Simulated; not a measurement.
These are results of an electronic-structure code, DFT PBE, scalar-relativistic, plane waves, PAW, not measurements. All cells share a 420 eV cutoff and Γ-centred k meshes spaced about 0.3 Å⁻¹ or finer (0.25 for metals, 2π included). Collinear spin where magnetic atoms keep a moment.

Temperature and zero-point effects are left out.

Compare these two cells of Fe3PbO4, each relaxed at this level.

A. (ferromagnetic moments up to 1.8 μB)

```
Fe Pb O
1.0
     5.05626    0.00000    0.00000
    -2.52813    4.37885    0.00000
     0.00000    0.00000    5.11068
Fe Pb O
3 1 4
Cartesian
  2.5281 0.0000 2.5553
  -1.2641 2.1894 2.5553
  1.2641 2.1894 2.5553
  0.0000 0.0000 0.0000
  0.0000 2.9192 3.7486
  2.5281 1.4596 3.7486
  2.5281 1.4596 1.3621
  0.0000 2.9192 1.3621
```

B. (ferromagnetic moments up to 3.5 μB)

```
Fe Pb O
1.0
     3.04093    0.00000    0.00000
     0.00000    3.04093    0.00000
     0.00000    0.00000   10.66793
Fe Pb O
3 1 4
Direct
  0.50000 0.50000 0.68691
  0.50000 0.50000 0.28003
  0.00000 0.00000 0.50033
  0.00000 0.00000 0.98254
  0.00000 0.00000 0.70383
  0.50000 0.50000 0.49208
  0.00000 0.00000 0.30332
  0.50000 0.50000 0.10096
```

Question: Which is lower in energy, and by how much?

Answer: B is lower, by 27 meV/atom. A has space group P6/mmm (No. 191), 14.1 Å³/atom and no gap on its mesh; B has space group P4mm (No. 99), 12.3 Å³/atom and no gap. Counting O atoms around Fe and Pb (those within 1.25 times the shortest such distance or 1.15 times the sum of covalent radii, 1.27 where that leaves under three; a plus sign parts nearer from farther groups; the shortest distance is added where it exceeds 1.18 times the sum of covalent radii; a slash parts the counts of unlike sites), A has Fe 4, Pb 12 from 3.2 Å and B has Fe 5/1+5/6, Pb 4+1. The denser one is the lower, and pressure would at first widen the difference. In A, Fe is surrounded by 4 O at 1.89 Å, 4 Fe at 2.53 Å and 4 Pb at 3.59 Å; Pb has 12 O at 3.22 Å and 12 Fe at 3.59 Å; O has 3 Fe at 1.89 Å, 1 O at 2.39 Å, 1 O at 2.72 Å, 3 O at 2.92 Å and 3 Pb at 3.22 Å. In B, Fe on its first site has 5 O at 2.08–2.16 Å; Pb is surrounded by 4 O at 2.49 Å and 1 O at 2.97 Å; O on its first site is surrounded by 5 Fe at 2.16–2.17 Å; 5 more sites not described. Both come from trial cells of a structure search, whose lowest cell (P4/mmm, 12.2 Å³/atom) lies 68 meV/atom below the lower of the two.

The k mesh leaves some 4 meV/atom of noise in the energy of each metallic cell. Spin–orbit coupling, which can matter for Pb, is left out. No Hubbard U is applied to the open shell of Fe. Another magnetic order may lie lower. In such compounds a missing gap is often an artefact of a semilocal functional without U, since the open shell pins the Fermi level. Cells relaxed within their symmetry can be saddle points. Some types were kept out of the candidates beforehand, so the set may lack a known form.

Cost: 3 of the runs behind this (PBE cell relaxation; inputs of 8 atoms) needed 2 to 11 min of wall time each, on one thread of Intel Xeon 6975P-C (Granite Rapids). Launch command: `dft run input.yaml --threads 1 --pin off --max-ram 2560MiB --backend cpu --events-out ev --progress --plain --runs-dir out`. The hosts were shared, and the program was a development build.
